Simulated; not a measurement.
All numbers below come from an electronic-structure code, DFT PBE, scalar-relativistic, plane waves, PAW. All cells share a 420 eV cutoff and Γ-centred k meshes spaced at most about 0.3 Å⁻¹ (about 0.25 or finer for metals, 2π included). No spin polarisation in the final relaxations.

All energies are static (0 K, no zero-point motion). All come from trial cells, and lower structures may exist.

Question: Order these relaxed structures of Hg₃P₂ by energy, lowest first, with the energy over the lowest of them.
A.

```
CELL_PARAMETERS angstrom
8.21635 0.00000 0.00000
-4.10817 7.11557 0.00000
0.00000 0.00000 5.82328
ATOMIC_POSITIONS crystal
Hg 0.50000 0.00000 0.00000
Hg 0.00000 0.50000 0.00000
Hg 0.50000 0.50000 0.00000
P 0.33333 0.66667 0.00000
P 0.66667 0.33333 0.00000
```

B.

```
CELL_PARAMETERS angstrom
3.61873 2.08927 3.59922
-3.61873 2.08927 3.59922
0.00000 -4.17855 3.59922
ATOMIC_POSITIONS crystal
Hg 0.50000 0.00000 0.00000
Hg 0.00000 0.50000 0.00000
Hg 0.00000 0.00000 0.50000
P 0.28435 0.28435 0.28435
P 0.71565 0.71565 0.71565
```

C.

```
CELL_PARAMETERS angstrom
4.36912 0.00000 0.00000
0.00000 5.59939 0.00000
0.00000 0.00000 6.34682
ATOMIC_POSITIONS crystal
Hg 0.00000 0.00000 0.50000
Hg 0.00000 0.50000 0.00000
Hg 0.00000 0.00000 0.00000
P 0.50000 0.50000 0.50000
P 0.00000 0.50000 0.50000
```

D.

```
CELL_PARAMETERS angstrom
3.86395 0.00000 0.00000
0.00000 3.86395 0.00000
0.00000 0.00000 9.17935
ATOMIC_POSITIONS crystal
Hg 0.00000 0.00000 0.16390
Hg 0.00000 0.00000 0.83610
Hg 0.50000 0.50000 0.50000
P 0.50000 0.50000 0.12056
P 0.50000 0.50000 0.87944
```

Answer: B (0 meV/atom), D (144 meV/atom), A (296 meV/atom), C (327 meV/atom). Forms: B R-3m; D P4/mmm; A P6/mmm; C Pmmm. Counting P atoms around Hg (those within 1.25 times the shortest such distance or 1.15 times the sum of covalent radii; a plus sign parts nearer from farther groups; the shortest distance is added where it exceeds 1.18 times the sum of covalent radii; a slash parts the counts of unlike sites): B has Hg 2; D has Hg 2 from 3.5 Å/4; A has Hg 2; C has Hg 2/2+4 from 3.2 Å/4+8 from 4.2 Å. D holds P–P pairs (shortest 2.21 Å); C holds P–P chains (shortest 2.18 Å) (bonds between like non-metal atoms; other contacts aren't counted). Even the lowest lies +0.08 eV/atom against the elements.

Weakly bound directions are ill-defined at this level, which has no dispersion term (R-3m, P4/mmm, P6/mmm), and this can change margins and order among such cells. Spin–orbit coupling, which can matter for Hg, is left out. Cells relaxed within their symmetry can be saddle points. Some candidate types were left out of the draw beforehand, so a known form may be missing.

Time and hardware: 4 of the runs behind this (PBE cell relaxation; inputs of 5 atoms) needed 47 s to 6 min of wall time each, on one thread of Arm Neoverse V1. Launch command: `dft run input.yaml --threads 1 --pin off --max-ram 2560MiB --backend cpu --events-out ev --progress --plain --runs-dir out`. The hosts were shared with other jobs. The program was a development build.
